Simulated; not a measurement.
## LaSe2, relaxed from a AuTe2-type start to space group I4/mmm (read at 0.02 Å)

Level of theory: DFT, PBEsol, scalar-relativistic, no spin polarisation; plane waves to 420 eV with PAW datasets, 8×8×6 k-mesh, Gaussian smearing of 0.05 eV; PAW files: the program's generated set soft_2.

```
La Se
1.0
     4.40756   -2.35619   -1.03259
     4.40756    2.35619   -1.03259
    -1.46051    0.00000    4.47010
La Se
1 2
Direct
  0.00000 0.00000 0.00000
  0.74965 0.74965 0.24963
  0.25035 0.25035 0.75037
```

This is a trial structure made by placing the elements on a prototype's sites, so it needn't be the stable form.

The cell is relaxed to zero pressure at this level.

Path: Γ–C | C2–Y2–Γ–M2–D | D2–A–Γ | L2–Γ–V2, with Γ = (0.000, 0.000, 0.000), C = (-0.343, 0.343, 0.000), C2 = (-0.657, -0.343, 0.000), Y2 = (-0.500, -0.500, 0.000), M2 = (-0.500, -0.500, 0.500), D = (-0.750, -0.250, 0.500), D2 = (-0.250, 0.250, 0.500), A = (0.000, 0.000, 0.500), L2 = (-0.500, 0.000, 0.500), V2 = (-0.500, 0.000, 0.000) in reciprocal vectors of the calculation's cell.

Task: Is it a metal or an insulator, and if it has a gap, where are the band edges on this path?

Result: A metal: bands cross the Fermi level.

Bands as a text map, energy in eV from the Fermi level (dashes), each leg drawn with the same width:
```
  3.71 |   ***************                   **    **             *              
  3.43 | **   *** ******* **      ***      **  ***   **    ***  ** * *    ***    
  3.14 |*** *************** *******************   **************  ***************
  2.86 |*************************************************************************
  2.57 |*    *********************************************** ********  **********
  2.29 |    * *******      ***      **    *****    ****    *      ***       **   
  2.00 |   *         ******   *    *                        *   **   *     *     
  1.71 | **                       *                          **       *   *      
  1.43 |*                      ***                             *       ***       
  1.14 |                                                                         
  0.86 |                                                                         
  0.57 |                                       ****             **               
  0.29 |*                    *****            ******           ***********       
  0.00 |-*-----------------**-----*----------*-----**---------*---*----*--*------
 -0.29 |  *       *********        *        *       **       *             *     
 -0.57 |  *    ***   *****          *      **        *      *         *     *    
 -0.86 |   ****   ***     *         **    **          *    *       *        **   
 -1.14 |****   ****            ****  ******           *****   **   ********  ****
 -1.43 |    * ****         *       *   *** *          * **  **    *        *   **
 -1.71 |    **                *     **    * ***    *** *  **    **   *      **   
 -2.00 |      *                       ****    *****     **      **  *         ***
 -2.29 |    ** **           **       *       *     **  *  *       *          *   
 -2.57 |     **  ******      *      *     ***        **    *       **       *    
 -2.86 |   **  ************ *      *  *****           ****  *       **     *  ***
 -3.14 |**** **            *  ***** ***    *         **  *** ******   ***** ***  
 -3.43 |  **   ***         ***     **       **     ***      **     *  *    **    
 -3.71 |***       **      *   ******         ****** *        ***    *******      
 -4.00 |            ******                    ******              *              
        Γ      CC       Y       Γ       M       DD      A      ΓL       Γ       V
```

The calculation's cell holds 43 valence electrons, an odd number. Without magnetic order each band takes two, so one stays part-filled and the crystal must be a metal. (Only strong correlation, outside this picture, could make a Mott insulator of it.) A formal count (La³⁺, Se²⁻) falls 1 electron a formula unit short of closing the anions' shells, so the anion bands keep holes, which fits the metal found.

For elements this heavy, spin–orbit coupling would shift levels and gaps; it isn't included here. Spin polarisation wasn't tried. A displaced or strained copy of the relaxed cell lay 1.3 meV/atom lower, so the structure isn't a true minimum at this level, unless the mesh, which matters in a metal, makes it so.

Time and hardware: of two timed runs behind this (PBEsol single point; inputs of 3 atoms), the shorter took 10 s of wall time and the longer 26 s, on 4 threads (processor not recorded). The program was a development build.
